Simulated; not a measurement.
**Is this CaB12 structure stable?**

It was reached by relaxing an invented guess, and it needn't be the stable form of this composition.

All numbers below come from DFT PBE, scalar-relativistic, plane waves, PAW. The final run on the 13-atom cell used 420 eV, a Γ-centred 10×10×10 mesh, 0.10 eV smearing and no spin polarisation.

```cif
data_structure
_symmetry_space_group_name_H-M 'Fm-3m'
_symmetry_Int_Tables_number 225
_cell_length_a 7.5151
_cell_length_b 7.5151
_cell_length_c 7.5151
_cell_angle_alpha 90.000
_cell_angle_beta 90.000
_cell_angle_gamma 90.000
_cell_volume 424.44
loop_
_atom_site_label
_atom_site_type_symbol
_atom_site_symmetry_multiplicity
_atom_site_Wyckoff_symbol
_atom_site_fract_x
_atom_site_fract_y
_atom_site_fract_z
_atom_site_occupancy
Ca1 Ca 4 a 0.00000 0.00000 0.00000 1
B1 B 48 i 0.00000 0.16810 0.66810 1
```

Energies over the elements count from the elements' standard structures at the same level, with no fitted energy shifts.

**Question.** These tests were run: energy against the elements; phonons on a 2×2×2 q mesh. What do they show?

**Answer.**

```json
{"test": "energy against the elements", "result": "−0.12 eV/atom"}
{"test": "phonons on a 2×2×2 q mesh", "result": "imaginary modes down to 124i cm⁻¹"}
```

It fails one test: phonons on a 2×2×2 q mesh. So it isn't even a local minimum.

The run for the phonons used a 10×10×10 k mesh and Fermi–Dirac smearing of 0.15 eV.

Wall time of the runs, where recorded: PBE single point (13 atoms), 0.75 s; PBE cell relaxation (13 atoms), 5.6 s; PBE phonon run, 6.8 min. They ran on 4 threads of Intel Xeon Platinum 8259CL (Skylake/Cascade Lake). Launch command: `dft run input.yaml --threads 4 --pin off --max-ram 8192MiB --backend cpu --events-out ev --progress --plain --runs-dir out`. This isn't a like-for-like benchmark. The hosts were shared, so the times are rough. The program was a development build.
